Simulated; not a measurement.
# FeBO3: the cost of one run

Computed with an electronic-structure code (DFT PBE, scalar-relativistic, plane waves, PAW, unless a step's input says otherwise).

4 further runs of the same task are left out: 4 set aside as unsound or not needed.

## (1) The structure to begin with

The structure is trigonal, space group R-3c (No. 167). Conventional cell: a = 4.691 Å, b = 4.691 Å, c = 14.723 Å, α = 90.00°, β = 90.00°, γ = 120.00°. Around Fe (site symmetry -3) lie 6 O at 2.06 Å. B (site symmetry 32) is surrounded by 3 O at 1.39 Å. O (site symmetry 2) has 1 B at 1.39 Å as nearest neighbours.

As a file:

```
CELL_PARAMETERS angstrom
2.34565 1.35426 4.90751
-2.34565 1.35426 4.90751
0.00000 -2.70852 4.90751
ATOMIC_POSITIONS crystal
Fe 0.00000 0.00000 0.00000
Fe 0.50000 0.50000 0.50000
B 0.25000 0.25000 0.25000
B 0.75000 0.75000 0.75000
O 0.54537 0.95463 0.25000
O 0.25000 0.54537 0.95463
O 0.95463 0.25000 0.54537
O 0.45463 0.04537 0.75000
O 0.75000 0.45463 0.04537
O 0.04537 0.75000 0.45463
```

This cell comes from an earlier session at PBE: 9.354 Å³/atom at 0.02 GPa, on a 6×6×6 mesh.

## (2) Antiferromagnetic, in the cell as typed

input.yaml

```yaml
crystal:
  lattice:
    - [2.3456487667, 1.3542609469, 4.9075066627]
    - [-2.3456487667, 1.3542609469, 4.9075066627]
    - [0.0, -2.7085218938, 4.9075066627]
  atoms:
    - { symbol: Fe, position: [0.0, 0.0, 0.0], spin: 5.0 }
    - { symbol: Fe, position: [0.5, 0.5, 0.5], spin: -5.0 }
    - { symbol: B, position: [0.25, 0.25, 0.25] }
    - { symbol: B, position: [0.75, 0.75, 0.75] }
    - { symbol: O, position: [0.5453668408, 0.9546331592, 0.25] }
    - { symbol: O, position: [0.25, 0.5453668408, 0.9546331592] }
    - { symbol: O, position: [0.9546331592, 0.25, 0.5453668408] }
    - { symbol: O, position: [0.4546331592, 0.0453668408, 0.75] }
    - { symbol: O, position: [0.75, 0.4546331592, 0.0453668408] }
    - { symbol: O, position: [0.0453668408, 0.75, 0.4546331592] }
basis:
  ecutwfc: 420
  ecutrho_ratio: 4
kpoints:
  mp_grid: { grid: [6, 6, 6] }
hamiltonian:
  xc: pbe
scf:
  occupations: { method: gaussian, width: 0.05 }
  lower_state_search: "off"
output:
  forces: true
  stress: true
  eigenvalues: true
  populations: true
magnetization:
  spin_polarized: true
```

Started as:

```
> dft run input.yaml --threads 4 --pin off --max-ram 10240MiB --backend cpu --events-out ev --progress --plain --runs-dir out
```

**Question.** How long does this run take on 4 threads of Intel Xeon at 2.70GHz, shared host, and how much memory does it need?

About 17 s, with a peak of 0.68 GiB.
